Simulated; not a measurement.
## CaC2-type LaC2

**The experiment.** The Crystallography Open Database holds a cell as deposited of tetragonal LaC2 (space group I4/mmm), temperature not stated (1958): a, c = 3.934, 6.572 Å, 16.95 Å³/atom.

Method: r²SCAN, scalar-relativistic; no spin polarisation; PAW, 500 eV, Γ-centred 12×12×12 mesh, 0.05 eV Gaussian smearing. The datasets are the program's generated set soft_2.

```
La C
1.0
    -1.97744    1.97744    3.28608
     1.97744   -1.97744    3.28608
     1.97744    1.97744   -3.28608
La C
1 2
Direct
  0.00000 0.00000 0.00000
  0.40206 0.40206 0.00000
  0.59794 0.59794 0.00000
```

The start was a prototype's sites filled with these elements; the Crystallography Open Database holds the compound in this structure.

The cell above was scaled in volume, and shape and atoms were relaxed at each volume within its symmetry. Energies are counted from the cell above.

The cell is relaxed to zero pressure at this level.

```json
{"V (Å³/atom)": "16.447", "ΔE (meV/atom)": "8.60", "P from the stress (GPa)": "4.17"}
{"V (Å³/atom)": "16.790", "ΔE (meV/atom)": "2.07", "P from the stress (GPa)": "1.97"}
{"V (Å³/atom)": "17.133", "ΔE (meV/atom)": "0.00", "P from the stress (GPa)": "0.01"}
{"V (Å³/atom)": "17.475", "ΔE (meV/atom)": "1.91", "P from the stress (GPa)": "-1.76"}
{"V (Å³/atom)": "17.818", "ΔE (meV/atom)": "7.37", "P from the stress (GPa)": "-3.33"}
{"V (Å³/atom)": "18.332", "ΔE (meV/atom)": "21.41", "P from the stress (GPa)": "-5.37"}
```

Question: Do the energies and the pressures agree? Compare −ΔE/ΔV between neighbouring points (1 meV/Å³ = 0.1602 GPa) with the mean of their pressures.

Answer: 
```csv
interval (Å³/atom),−ΔE/ΔV (GPa),mean P (GPa)
16.45 to 16.79,3.1,3.1
16.79 to 17.13,1.0,1.0
17.13 to 17.48,-0.9,-0.9
17.48 to 17.82,-2.6,-2.5
17.82 to 18.33,-4.4,-4.3
```
They differ by 0.03 GPa at most.

Question: What do the two routes give for V0, B0 and B0′?

Answer: A third-order Birch–Murnaghan fit of the energies: V0 = 17.13 Å³/atom, B0 = 93 GPa, B0′ = 4.6. A polynomial of P in ln V, with B = −dP/d ln V at P = 0: V0 = 17.13 Å³/atom, B0 = 93 GPa, B0′ = 4.6.

B0·V0 = 92.9 GPa × 17.13 Å³ = 9.93 eV/atom sets the scale: near the minimum ΔE ≈ ½ B0 V0 x², with x = V/V0 − 1, and a pressure of 0.9 GPa squeezes the volume by about 1 %. At the ends of the curve: x = −4.0 % predicts 8.0 meV/atom and the run gives 8.6; x = +7.0 % predicts 24.3 meV/atom and the run gives 21.4. Compression costs more and expansion less than the parabola says, since the crystal stiffens as it shrinks; B0′ measures that.

**Against experiment.** r²SCAN gives 3.955, 6.572 Å and 17.13 Å³/atom, +1.1 % in volume (+0.4 % in length) from the database's cell. The static lattice lacks zero-point motion and thermal expansion, roughly 0.8 to 2.0 % in volume at 300 K (room temperature assumed) by Grüneisen's rule, γ·3k_BT/(B0·V0) with γ of 1 to 2.5, so this level's own overestimate is larger than the figure, nearer 1.8 to 3.0 %.

These numbers lack spin–orbit coupling. The cell is a metal with an odd number of electrons, and spin polarisation wasn't tried.

The volume excess over the deposited cell lies entirely in the basal plane: a comes out at 3.955 Å against 3.934 Å, while c is 6.572 Å in both. The close match in c therefore doesn't carry over to the cell as a whole. The C₂ dumbbells stand along c, so this axis combines a stiff multiple bond with end-on La–C contacts, whereas the basal plane depends on side-on contacts and La–La spacing. That difference probably contributes to the uneven error, though the functional's description of the La–C interaction could do so too.

The bulk modulus of 93 GPa suggests that compression is taken up mainly by the lanthanum–dumbbell framework, not by the much stiffer C–C bond. In the usual picture, trivalent lanthanum supplies one electron beyond those needed for an acetylide ion, and this electron enters band states of mixed La 5d and C₂ π* character, giving metallic cohesion alongside the ionic attraction. The smooth curve supports the equation of state within the imposed symmetry, but doesn't test stability against dumbbell tilting.

Wall-clock times with 3 atoms in the input, where recorded: r2SCAN fixed-volume relaxation (5 runs), 44 to 64 s each; r2SCAN single point, 54 s. They ran on 2 threads of Intel Xeon Platinum 8259CL (Skylake/Cascade Lake). Launch command: `dft run input.yaml --threads 2 --pin off --max-ram 3072MiB --backend cpu --events-out ev --progress --plain --runs-dir out`. Each time covers all that its run computed. The hosts were shared, and the program was a development build.
